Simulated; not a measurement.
All numbers below come from DFT PBE, scalar-relativistic, plane waves, PAW, and for the lanthanide a 4f-in-core norm-conserving potential. Settings: cutoff 690 eV, Γ-centred meshes spaced at most about 0.3 Å⁻¹, and about 0.25 Å⁻¹ or finer for metals (2π included), Gaussian smearing. No spin polarisation.

These are static total energies at zero pressure.

Two forms of SrSmBr4 were relaxed alike.

A.

```
Sr Sm Br
1.0
     0.00000    4.57453    4.57453
     4.57453    0.00000    4.57453
     4.57453    4.57453    0.00000
Sr Sm Br
1 1 4
Direct
  0.00000 0.00000 0.00000
  0.25000 0.25000 0.25000
  0.62481 0.62481 0.62481
  0.12558 0.62481 0.62481
  0.62481 0.62481 0.12558
  0.62481 0.12558 0.62481
```

B.

```
Sr Sm Br
1.0
     3.71824    0.00000    0.00000
     0.00000    3.71824    0.00000
     0.00000    0.00000   14.75909
Sr Sm Br
1 1 4
Direct
  0.50000 0.50000 0.50000
  0.00000 0.00000 0.00000
  0.00000 0.00000 0.61936
  0.50000 0.50000 0.11494
  0.50000 0.50000 0.88506
  0.00000 0.00000 0.38064
```

Task: Which would you expect to be lower, and how large is the difference?

Result: B is lower, by 1.37 eV/atom. A has space group F-43m (No. 216), 31.9 Å³/atom and no gap on its mesh; B has space group P4/mmm (No. 123), 34.0 Å³/atom and no gap. Counting Br atoms around Sm and Sr (those within 1.25 times the shortest such distance or 1.15 times the sum of covalent radii, 1.27 where that leaves under three; the shortest distance is added where it exceeds 1.18 times the sum of covalent radii), A has Sr 12 from 3.8 Å, Sm 12 from 3.8 Å and B has Sr 8, Sm 8. In A, Sr has 12 Br at 3.79 Å and 4 Sm at 3.96 Å; Sm is surrounded by 12 Br at 3.79 Å and 4 Sr at 3.96 Å; Br is surrounded by 6 Br at 3.23–3.24 Å, 3 Sm at 3.79 Å and 3 Sr at 3.79 Å. In B, Sr is surrounded by 8 Br at 3.16 Å and 4 Sr at 3.72 Å; Sm is surrounded by 8 Br at 3.13 Å and 4 Sm at 3.72 Å; around Br on its first site lie 4 Sr at 3.16 Å and 5 Br at 3.52–3.72 Å; 1 more site not described. Both come from invented guesses.

Weakly bound directions are ill-defined at this level, which has no dispersion term (P4/mmm), and this can change margins and order among such cells. In F-43m, P4/mmm an odd number of valence electrons (the lanthanide is held trivalent, its 4f shell in the core) allows no gap without spin; another valence of the lanthanide, a larger cell or a magnetic state could open one. Cells relaxed within their symmetry can be saddle points.

The lanthanide is trivalent by construction, without f bands, f moments or other valences.
